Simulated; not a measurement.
## Two states of NbCo2Si

```
Co Nb Si
1.0
     4.08502    0.00000    0.00000
     2.06365    3.56048    0.00000
     0.00000    0.00000   22.87176
Co Nb Si
4 2 2
Cartesian
  0.3983 0.0945 10.1760
  4.1323 2.4855 13.5501
  4.3983 2.4806 8.5000
  2.3878 1.4569 11.6939
  2.2387 1.1658 9.2021
  4.1774 0.3083 12.6676
  4.2843 2.5629 10.8958
  2.4341 1.2322 14.3718
```

Single point with PBE, with U_eff = 4.11 eV on Co d (all-electron-ortho-atomic projectors), dipole correction along c. Cutoff 420 eV, PAW datasets, 5×5×1 (shifted by 0.5, 0, 0 steps) k mesh, fermi-dirac filling (width 0.013 eV).

State A: Co1 up, Co2 up, Co3 up, Co4 up (collinear spin). State B: Co1 up, Co2 down, Co3 down, Co4 down (collinear spin).

**Question.** Which state is lower, and how do they differ?

**Answer.** State A is lower by 34.1 meV an atom at zero smearing.

| state | free energy (meV/atom) | largest moment in a small sphere (μB) | net moment (μB/cell) | gap on mesh (eV) | pressure (GPa) | largest force (eV/Å) |
| --- | --- | --- | --- | --- | --- | --- |
| A | 0.0 | 1.70 | 5.84 | metal | 3.4 | 3.31 |
| B | 34.1 | 1.79 | 4.00 | 0.14 | 3.7 | 3.39 |

Origin: a slab in vacuum, so it need not be a known compound. Caveats: the exchange-correlation potential is rough where the density is thin; the k mesh is coarse if the cell is a metal; atoms or cell far from equilibrium; stress is the mean over slab and vacuum; an odd or shifted mesh can miss the band edges, so this level's true gap may be smaller; gaps of Fe, Co and Ni magnets come out low on these datasets.

Of two timed runs behind this (inputs of 8 atoms), the shorter needed 1.9 min of wall time and the longer 3.2 min, on 2 threads (processor not recorded). The program was a development build.
